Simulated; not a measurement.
A 12-atom cell of ZrSn3O8 built on the cubic fluorite structure, 12 atoms and 102 valence electrons in a cell of about 131 Å³, was run 10 times in a PAW code, each time on 1 × NVIDIA H100 80GB HBM3 with 2 threads of AMD EPYC 7R13 Processor (Zen 3), on a shared host.

| run | k mesh | irreducible k | cutoff (eV) | plane waves | bands | SCF iterations | wall time | peak host memory (GiB) |
| --- | --- | --- | --- | --- | --- | --- | --- | --- |
| relaxation, PBE | 4×4×8 | 35 | 420 | 2627 | 63 | 101 | 110 s | 1.2 |
| relaxation, r2SCAN | 4×4×6 | 28 | 500 | 3339 | 63 | 41 | 36 s | 1.2 |
| bands, PBE | 4×4×8 | 35 | 420 | 2531 | 58 | 9 | ? | ? |
| single point, r2SCAN | 4×4×8 | 35 | 500 | 3339 | 58 | 8 | 26 s | 1.3 |
| single point, HSE06 | 4×4×4 | 21 | 420 | 2531 | 58 | 21 | ? | ? |
| single point, PBE+SOC | 4×4×8 | 35 | 420 | 2531 | 116 | 11 | ? | ? |
| field response, r2SCAN | 4×4×6 | 52 | 500 | 3339 | 63 | 16 | 100 s | 3.8 |
| relaxation, PBEsol | 4×4×6 | 28 | 420 | 2535 | 63 | 51 | ? | ? |
| Γ phonons, PBEsol | 4×4×6 | 52 | 420 | 2535 | 63 | 17 | 89 s | 3.2 |
| single point, PBE0 | 4×4×4 | 21 | 420 | 2531 | 58 | 20 | ? | ? |

Problem. What time and memory did the runs marked ? need?

Solution.

| run | wall time | peak host memory (GiB) |
| --- | --- | --- |
| single point, HSE06 | 2.1 min | 3.7 |
| bands, PBE | 30 s | 1.2 |
| single point, PBE+SOC | 22 s | 1.3 |
| single point, PBE0 | 120 s | 3.7 |
| relaxation, PBEsol | 33 s | 1.2 |

Only the levels marked +SOC include spin-orbit coupling.
